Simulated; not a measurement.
The calculation used DFT PBE, scalar-relativistic, plane waves, PAW. All cells share a 420 eV cutoff and Γ-centred k meshes spaced about 0.3 Å⁻¹ or finer (0.25 for metals, 2π included). Collinear spin where magnetic atoms keep a moment.

Relaxed structures of Mo2Cl, with energies over the first row. Coordination counts Cl atoms around Mo (those within 1.25 times the shortest such distance or 1.15 times the sum of covalent radii; a plus sign parts nearer from farther groups; the shortest distance is added where it is long for a bond; a slash parts the counts of unlike sites).

```tsv
#	form	sites	V (Å³/atom)	coordination	ΔE (meV/atom)	moments
1	P4/nmm	Mo 2c, 2c; Cl 2c	19.4	Mo 1 from 3.3 Å/4	0	no moments
2	P-3m1	Mo 2c, 2d; Cl 2d	19.0	Mo 3/3+3 from 4.2 Å	13	no moments
```

A further structure, relaxed alike (no moments):

Space group P-3m1 (No. 164). a = 3.209 Å, b = 3.209 Å, c = 6.077 Å, α = 90.00°, β = 90.00°, γ = 120.00°
```csv
atom,site,symmetry,x,y,z
Mo,2d,3m.,0.3333,0.6667,0.3679
Cl,1a,-3m.,0.0000,0.0000,0.0000
```

Question: Place it among the others.

Answer: It is the highest, 138 meV/atom above row 1, with space group P-3m1 (No. 164) and 18.1 Å³/atom. Counting Cl atoms around Mo, this cell has Mo 3 and row 1 has Mo 1 from 3.3 Å/4. Mo has 3 Mo at 2.45 Å, 3 Cl at 2.90 Å and 6 Mo at 3.21 Å; around Cl lie 6 Mo at 2.90 Å and 6 Cl at 3.21 Å.

The k mesh leaves some 4 meV/atom of noise in the energy of each metallic cell. Weakly bound directions are ill-defined at this level, which has no dispersion term (P4/nmm, P-3m1 at 19.0 Å³/atom), and this can change margins and order among such cells. In P-3m1 at 18.1 Å³/atom an odd number of electrons in the primitive cell allows no gap without spin; a larger cell or a magnetic state could open one. Trial moments fell under 0.15 μB along the way in P4/nmm and P-3m1; another start might hold them. Row 1 has imaginary phonons (to 179i cm⁻¹), so it is a saddle point at this level. Other cells relaxed within their symmetry can be saddle points.

Wall-clock times, where recorded: PBE cell relaxation (6 runs, 3 to 6 atoms), 35 s to 5.8 min each on one thread; PBE phonon run, 11 min on 3 threads. They ran on AMD EPYC (Zen 3). Launch command of the longest: `dft run input.yaml --threads 3 --pin off --max-ram 7680MiB --backend cpu --events-out ev --progress --plain --runs-dir out`. The times give a sense of scale, and aren't a controlled comparison. The hosts were shared, so the times are rough. The program was a development build.
